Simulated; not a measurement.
All numbers below come from DFT PBE, scalar-relativistic, plane waves, PAW. All cells share a 420 eV cutoff and Γ-centred k meshes spaced about 0.3 Å⁻¹ or finer (0.25 for metals, 2π included). No spin polarisation in the final relaxations.

Temperature and zero-point effects are left out. All come from trial cells, and lower structures may exist.

**Question.** Order these relaxed structures of Al2In3Sb2P by energy, lowest first, with the energy over the lowest of them.
A.

Space group I4/mmm (No. 139). a = 5.733 Å, b = 5.733 Å, c = 12.365 Å, α = 90.00°, β = 90.00°, γ = 90.00°
| atom | site | symmetry | x | y | z |
| --- | --- | --- | --- | --- | --- |
| Al | 4e | 4mm | 0.0000 | 0.0000 | 0.3033 |
| In | 2a | 4/mmm | 0.0000 | 0.0000 | 0.0000 |
| In | 4c | mmm. | 0.0000 | 0.5000 | 0.0000 |
| Sb | 4d | -4m2 | 0.0000 | 0.5000 | 0.2500 |
| P | 2b | 4/mmm | 0.5000 | 0.5000 | 0.0000 |

B.

Space group P-3m1 (No. 164). a = 3.768 Å, b = 3.768 Å, c = 15.762 Å, α = 90.00°, β = 90.00°, γ = 120.00°
```csv
atom,site,symmetry,x,y,z
Al,2d,3m.,0.6667,0.3333,0.9127
In,2d,3m.,0.6667,0.3333,0.6473
In,1b,-3m.,0.0000,0.0000,0.5000
Sb,2d,3m.,0.6667,0.3333,0.2091
P,1a,-3m.,0.0000,0.0000,0.0000
```

C.

Space group P-4m2 (No. 115). a = 4.204 Å, b = 4.204 Å, c = 13.690 Å, α = 90.00°, β = 90.00°, γ = 90.00°
```
atom  site  symmetry       x       y       z
  Al    2g      2mm. 0.5000  0.0000  0.9063
  In    2g      2mm. 0.0000  0.5000  0.6482
  In    1d      -4m2  0.0000  0.0000  0.5000
  Sb    2f      2mm. 0.5000  0.5000  0.7879
   P    1a      -4m2  0.0000  0.0000  0.0000
```

**Answer.** C (0 meV/atom), B (79 meV/atom), A (152 meV/atom). Forms: C P-4m2; B P-3m1; A I4/mmm. Counting P or Sb atoms around Al and In (for each partner element, those within 1.25 times its shortest distance or 1.15 times the sum of covalent radii, where it is the nearest in units of that sum or under 1.3; a plus sign parts groups by distance over the sum of covalent radii; the shortest distance is added where it exceeds 1.18 times the sum of covalent radii; a slash parts the counts of unlike sites): C has Al 4, In 2/8 from 4.9 Å; B has Al 6, In 3/6+6 from 5.1 Å; A has Al 5, In 4/8 from 4.2 Å.

Spin–orbit coupling, which can matter for Sb, is left out. Cells relaxed within their symmetry can be saddle points. Some candidate types were left out of the draw beforehand, so a known form may be missing.

Timing: 6 of the runs behind this (PBE cell relaxation; inputs of 8 atoms) needed 47 s to 2.8 min of wall time each (median 62 s), on one thread of Intel Xeon Platinum 8488C (Sapphire Rapids). Launch command: `dft run input.yaml --threads 1 --pin off --max-ram 2560MiB --backend cpu --events-out ev --progress --plain --runs-dir out`. The hosts were shared, so the times are rough. The program was a development build.
